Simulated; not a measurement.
A free-standing 1T monolayer of ZrS2 was relaxed with 5 functionals in a PAW code, cell and atoms free, the symmetry of the start kept (meshes: PBE 6×6×1, r2SCAN 12×12×1, PBEsol 12×12×1, LDA 12×12×1, HSE06 6×6×1). The calculation is spin-unpolarised, and the structure need not be a phase that has been made.

The LDA result:
```
CELL_PARAMETERS angstrom
3.60581 0.00000 0.00000
-1.80290 3.12272 0.00000
0.00000 0.00000 30.43694
ATOMIC_POSITIONS crystal
Zr 0.00000 0.00000 0.29569
S 0.33333 0.66667 0.34303
S 0.66667 0.33333 0.24835
```
Periodic in the plane only; c spans the vacuum.

The sheet's in-plane cell has a = 3.606 Å, b = 3.606 Å (γ = 120.0°), and its outermost atoms lie 2.88 Å apart along the normal. Around Zr lie 6 S at 2.53 Å; around S lie 3 Zr at 2.53 Å.

(1) What lattice does PBEsol give?

(2) What lattice does HSE06 give?

(3) Held at the r2SCAN cell, what mean stress do LDA and PBE find, and does its sign point to their own minimum?

## Answers

(1) a = 3.634 Å; the area differs by +1.6 % from LDA's. Zr is surrounded by 6 S at 2.55 Å; S is surrounded by 3 Zr at 2.55 Å.

(2) a = 3.680 Å; the area differs by +4.2 % from LDA's. Around Zr lie 6 S at 2.56 Å; around S lie 3 Zr at 2.56 Å.

(3) Not in every case. LDA -3.07 N/m, and its relaxed area is -4.7 % from r2SCAN's; PBE +0.06 N/m, and its relaxed area is -0.1 % from r2SCAN's. Compression counts positive, so a positive stress asks for a larger cell. For PBE the signs differ: the stress is read with the atoms held, and they move too when that functional relaxes the cell.

Cost: 7 timed runs behind this (inputs of 3 atoms) took 4.2 to 75 s of wall time each (median 4.5 s), on 2 threads of AMD EPYC 7R13 (Zen 3), plus one NVIDIA H100 GPU for 5 of the runs. Among them: LDA single point, 4.2 s on 2 threads; PBE band structure, 4.4 s on 2 threads; PBE relaxation, 6.7 s on one NVIDIA H100 GPU, with 2 threads; HSE06 relaxation, 75 s on one NVIDIA H100 GPU, with 2 threads. Each time covers all that its run computed. The hosts were shared with other jobs. The program was a development build.
